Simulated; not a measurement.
## Structure optimisation: vanadium, omega (AlB2-type)

Level of theory: DFT, r2SCAN, plane waves (500 eV) with PAW, scalar-relativistic. (PAW data from PBE, frozen cores regenerated.)

k-point mesh 9×9×12, Fermi-Dirac smearing 0.1 eV, no spin polarisation. Cell and atoms relax.

Starting structure:

```yaml
crystal:
  lattice:
    - [4.2751219178, 0.0, 0.0]
    - [-2.1375609589, 3.7023641851, 0.0]
    - [0.0, 0.0, 2.6206497356]
  atoms:
    - { symbol: V, position: [0.0, 0.0, 0.0] }
    - { symbol: V, position: [0.3333333333, 0.6666666667, 0.5] }
    - { symbol: V, position: [0.6666666667, 0.3333333333, 0.5] }
hamiltonian:
  xc: r2scan
  pseudopotentials:
    kind: paw
    paw:
      V: "pseudopotentials/V.paw"
basis:
  ecutwfc: 500
  fft_grid_basis: typed
kpoints:
  mp_grid: { grid: [9, 9, 12], shift: [0, 0, 0] }
magnetization:
  spin_polarized: false
scf:
  occupations: { method: fermi_dirac, width: 0.1 }
relax:
  max_steps: 60
  f_tol: 0.01
  cell: {}
```

Q: The pressure at the start is -3.4 GPa. By how much does the volume change?

A: From 13.83 to 13.48 Å³ per atom, -2.5 %. The final cell has a = 4.436 Å, c = 2.372 Å (c/a = 0.535).

Q: How much energy does the relaxation gain?

A: 133.5 meV per atom.

Path of the relaxation (the plane waves are chosen anew near the end, which can shift the energy a little):

```json
{"step": "0", "E − E(final) (meV/atom)": "133.48", "V (Å³/atom)": "13.827", "P (GPa)": "-3.37", "max force (eV/Å)": "0.000"}
{"step": "1", "E − E(final) (meV/atom)": "37.82", "V (Å³/atom)": "13.529", "P (GPa)": "-0.53", "max force (eV/Å)": "0.000"}
{"step": "2", "E − E(final) (meV/atom)": "0.89", "V (Å³/atom)": "13.566", "P (GPa)": "-1.19", "max force (eV/Å)": "0.000"}
{"step": "3", "E − E(final) (meV/atom)": "0.10", "V (Å³/atom)": "13.476", "P (GPa)": "0.01", "max force (eV/Å)": "0.000"}
{"step": "4", "E − E(final) (meV/atom)": "0.08", "V (Å³/atom)": "13.477", "P (GPa)": "-0.01", "max force (eV/Å)": "0.000"}
{"step": "5", "E − E(final) (meV/atom)": "0.00", "V (Å³/atom)": "13.477", "P (GPa)": "0.00", "max force (eV/Å)": "0.000"}
{"step": "6", "E − E(final) (meV/atom)": "0.00", "V (Å³/atom)": "13.476", "P (GPa)": "0.00", "max force (eV/Å)": "0.000"}
{"step": "7", "E − E(final) (meV/atom)": "0.00", "V (Å³/atom)": "13.476", "P (GPa)": "0.00", "max force (eV/Å)": "0.000"}
```

The r2SCAN relaxation behind this (3 atoms in its input) needed 2 min of wall time on one thread of Intel Xeon Platinum 8259CL (Skylake/Cascade Lake). Command: `dft run input.yaml --threads 1 --pin off --max-ram 3584MiB --backend cpu --events-out ev --progress --plain --runs-dir out`. The host was shared with other jobs. The program was a development build.
